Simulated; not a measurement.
## What a trial cell of AlGaN2 relaxes into

Theory: DFT PBE, scalar-relativistic, plane waves, PAW. Cutoff 420 eV, Gaussian smearing, Γ-centred meshes. Cell and atoms relax first on a coarse mesh, the cell is then made exact in the group found at 0.06 to 0.08 Å, and last on a converged mesh; the steps can't lower the symmetry of their start. No spin polarisation.

This trial cell of AlGaN2 was written down by chemical analogy (Pmc2_1, No. 26). Its size is a guess.

```
Al Ga N
1.0
     3.22104    0.00000    0.00000
     0.00000    5.58313    0.00000
     0.00000    0.00000    5.20478
Al Ga N
2 2 4
Direct
  0.00000 0.83333 0.50000
  0.00000 0.16667 0.00000
  0.50000 0.33333 0.50000
  0.50000 0.66667 0.00000
  0.00000 0.16667 0.38000
  0.50000 0.66667 0.38000
  0.00000 0.83333 0.88000
  0.50000 0.33333 0.88000
```

The zero of energy is the elements' standard structures at the same level (N₂ as a molecule); no fitted shifts are applied.

Problem. Which structure results?

Solution. The symmetry stays Pmc2_1 (No. 26). The volume per atom shrinks by 4.3 %, from 11.7 to 11.2 Å³. The shortest distance goes from 1.96 Å (Al–N and Ga–N) to 1.90 Å (Al–N). Conventional cell: a = 3.174 Å, b = 5.488 Å, c = 5.142 Å. Al is surrounded by 4 N at 1.90–1.91 Å; Ga is surrounded by 4 N at 1.96–1.98 Å; N on its first site is surrounded by 2 Al at 1.90–1.91 Å and 2 Ga at 1.96 Å; N on its second site has 2 Al at 1.91 Å and 2 Ga at 1.97–1.98 Å.

```
CELL_PARAMETERS angstrom
3.17394 0.00000 0.00000
0.00000 5.48770 0.00000
0.00000 0.00000 5.14211
ATOMIC_POSITIONS crystal
Al 0.00000 0.83426 0.50061
Al 0.00000 0.16574 0.00061
Ga 0.50000 0.33153 0.50117
Ga 0.50000 0.66847 0.00117
N 0.00000 0.15896 0.37170
N 0.50000 0.67387 0.38651
N 0.00000 0.84104 0.87170
N 0.50000 0.32613 0.88651
```

Problem. Give its energy and gap.

Solution. The energy over the elements is −0.901 eV/atom. The gap on the 8×4×6 mesh of the 8-atom cell is 2.84 eV.

Whether it is stable depends on the other phases of the system, which aren't compared here.

The last run used Gaussian smearing of 0.02 eV. Kohn–Sham gaps at this level usually fall short of measured ones. A later test with randomly moved atoms came back to the same energy, though modes that don't fit the test's cell weren't probed.

Timing: of two of the runs behind this (PBE cell relaxation; inputs of 8 atoms), the shorter needed 25 s of wall time and the longer 1.7 min, on one thread of Intel Xeon at 2.5 GHz (Skylake/Cascade Lake). Launch command: `dft run input.yaml --threads 1 --pin off --max-ram 2560MiB --backend cpu --events-out ev --progress --plain --runs-dir out`. The hosts were shared, and the program was a development build.
